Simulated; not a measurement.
Zn2PtO3: competing structures

Theory: DFT PBE, scalar-relativistic, plane waves, PAW. Settings: cutoff 420 eV, Γ-centred meshes spaced at most about 0.3 Å⁻¹, and about 0.25 Å⁻¹ or finer for metals (2π included), Gaussian smearing. No spin polarisation.

Energies over the elements count from the elements' standard structures at the same level (O₂ as a molecule), with no fitted energy shifts.

Temperature and zero-point effects are left out. The comparison covers the computed candidates alone. No dispersion correction is applied, so the spacing and binding between layers, chains or molecules are poorly described (P3m1, P-4m2), and this can change margins and order among such cells. Spin–orbit coupling, which can matter for Pt, is left out. Kohn–Sham gaps at this level usually fall short of measured ones.

Invented guesses were relaxed alike, and ends that match in structure were merged. ΔE counts from the first row. Coordination counts O atoms around Pt and Zn (those within 1.25 times the shortest such distance or 1.15 times the sum of covalent radii; a plus sign parts nearer from farther groups; a slash parts the counts of unlike sites).

```tsv
#	reached from	type and space group	atoms	Å³/atom	coordination	ΔE (meV/atom)	gap on mesh (eV)
1	Ag3AuS2 type (P1), changed on relaxing	Cm (No. 8)	6	12.2	Zn 3+2/5, Pt 4	0	0.51
2	random cell	P3m1 (No. 156)	6	15.9	Zn 3+1, Pt 3	89	0.00
3	Ti2CuSb3 type (P-4m2)	P-4m2 (No. 115)	6	12.7	Zn 5, Pt 4	159	0.00
```

The lowest: Space group Cm (No. 8), monoclinic, a = 10.200 Å, b = 4.032 Å, c = 3.559 Å, β = 91.9°. Zn on its first site has 3 O at 2.02–2.03 Å and 2 O at 2.22–2.23 Å; Zn on its second site has 5 O at 2.08–2.29 Å; Pt is surrounded by 4 O at 2.05–2.09 Å; around O on its first site lie 3 Zn at 2.03–2.08 Å and 1 Pt at 2.05 Å; around O on its second site lie 4 Zn at 2.02–2.23 Å and 1 Pt at 2.09 Å; 1 more site not described. Its energy over the elements is −0.768 eV/atom. Whether it is stable depends on the other phases of the system, which aren't compared here. An observed structure of this formula, if there is one, may be missing.

```yaml
crystal:
  lattice:
    - [5.10003, -2.01603, 0.00000]
    - [5.10003, 2.01603, 0.00000]
    - [-0.11808, 0.00000, 3.55675]
  atoms:
    - { symbol: Zn, position: [0.13205, 0.13205, 0.02081] }
    - { symbol: Zn, position: [0.78294, 0.78294, 0.42407] }
    - { symbol: Pt, position: [0.43024, 0.43024, 0.84335] }
    - { symbol: O, position: [0.61899, 0.61899, 0.06260] }
    - { symbol: O, position: [0.24582, 0.24582, 0.56820] }
    - { symbol: O, position: [0.91477, 0.91477, 0.95597] }
```

The second: Space group P3m1 (No. 156), trigonal, a = 3.337 Å, c = 9.878 Å. Around Zn on its first site lie 3 O at 1.93 Å and 1 O at 2.39 Å; Zn on its second site is surrounded by 3 O at 1.93 Å and 1 O at 2.38 Å; around Pt lie 3 O at 2.02 Å; O on its first site has 3 Zn at 1.93 Å and 1 Zn at 2.39 Å; 2 more sites not described. Counting O atoms around Pt and Zn, the first has Zn 3+2/5, Pt 4 and the second has Zn 3+1, Pt 3. Cells relaxed within their symmetry can be saddle points. Some structure types and database cells were kept out of the candidates from the start, so a known form may be missing.
